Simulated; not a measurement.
**ThH (rocksalt structure)**

Method: PBE, scalar-relativistic; no spin polarisation; PAW, 420 eV, Γ-centred 12×12×12 mesh, 0.05 eV Gaussian smearing; PAW files: the program's generated set soft_2.

```xyz
2
Lattice="0.0000 2.5893 2.5893 2.5893 0.0000 2.5893 2.5893 2.5893 0.0000" Properties=species:S:1:pos:R:3 pbc="T T T"
Th    2.5893    2.5893    2.5893
H     0.0000    0.0000    0.0000
```

The start was a prototype's sites filled with these elements, not a measured cell.

The cell is relaxed to zero pressure at this level.

The cell has space group Fm-3m (read at 0.01 Å). In it the stress is 0.00, 0.00, 0.00, 0.00, 0.00, 0.00 GPa and the largest force component 0.000 eV/Å. Each change below starts from this cell, without further relaxation. Stress is in GPa, positive in compression, in the order xx, yy, zz, yz, xz, xy; energies are counted from the cell above and are free energies with the smearing's entropy, which match forces and stress in a metal.

**Question.** What happens when atom 1 (Th) is moved by 0.02 Å along x?

**Answer.** The energy changes by 0.3 meV per cell, and the force on it along the shift is -0.0295 eV/Å (−F/u = 1.47 eV/Å²). Stress: 0.02, 0.00, 0.00, 0.00, 0.00, 0.00.
```
atom  Fx (eV/Å)     Fy     Fz
 Th1     -0.029  0.000  0.000
  H2      0.029  0.000  0.000
```

**Question.** One atom was moved along a Cartesian axis, and these forces appeared. Which atom, and about how far?
```
atom  Fx (eV/Å)      Fy     Fz
 Th1      0.000   0.029  0.000
  H2      0.000  -0.029  0.000
```

**Answer.** Atom 2 (H) is moved by 0.02 Å along y; the energy changes by 0.3 meV per cell. Moving the other atom the opposite way is the same thing.

**Question.** What stress follows from an engineering strain of -2 % in yy, atoms carried along?

**Answer.** 1.36, 2.40, 1.36, 0.00, 0.00, 0.00 GPa; the energy changes by 5.1 meV per cell.
The change of the stress over the strain gives a clamped-atom stiffness of about 120 GPa for this component, a secant value that lies under the elastic constant in tension and over it in compression, by several per cent for each per cent of strain.
In a harmonic crystal the energy would rise by V(½Cε² − σ₀ε), with σ₀ the stress of the unstrained cell, = 5.2 meV, which matches.

**Question.** What stress follows from an engineering strain of -2 % in xx, atoms carried along?

**Answer.** 2.40, 1.36, 1.36, 0.00, 0.00, 0.00 GPa; the energy changes by 5.1 meV per cell.
The change of the stress over the strain gives a clamped-atom stiffness of about 120 GPa for this component, a secant value that lies under the elastic constant in tension and over it in compression, by several per cent for each per cent of strain.
In a harmonic crystal the energy would rise by V(½Cε² − σ₀ε), with σ₀ the stress of the unstrained cell, = 5.2 meV, which matches.

**Question.** All atoms and the cell are disturbed at random:
```
CELL_PARAMETERS angstrom
-0.03903 2.53387 2.58766
2.57010 -0.04465 2.59327
2.56763 2.53702 -0.04218
ATOMIC_POSITIONS crystal
Th 0.49991 0.54754 0.54175
H 0.00009 0.95246 0.95825
```
Give the energy change, the stress and the forces.

**Answer.** 241.4 meV per cell; stress 9.85, 0.60, 0.52, 1.27, 0.35, 0.42 GPa.
```
atom  Fx (eV/Å)      Fy      Fz
 Th1     -0.994  -0.102  -0.043
  H2      0.994   0.102   0.043
```

**Question.** All atoms and the cell are disturbed at random:
```
CELL_PARAMETERS angstrom
0.00141 2.54470 2.58655
2.58588 0.00547 2.58249
2.61114 2.56590 -0.01980
ATOMIC_POSITIONS crystal
Th 0.48907 0.52788 0.49048
H 0.01093 0.97212 0.00952
```
Give the energy change, the stress and the forces.

**Answer.** 24.3 meV per cell; stress 0.77, 1.76, 0.74, 0.38, 0.44, -0.53 GPa.
```tsv
atom	Fx (eV/Å)	Fy	Fz
Th1	-0.122	0.193	-0.114
H2	0.122	-0.193	0.114
```

Scalar-relativistic only: spin–orbit splittings of the heavy atoms' levels are missing. The cell is a metal with an odd number of electrons, and spin polarisation wasn't tried.

Run times: 7 timed runs behind this (PBE single point; inputs of 2 atoms) took 2.9 to 25 s of wall time each (median 4.4 s), on 2 threads (processor not recorded). The program was a development build.
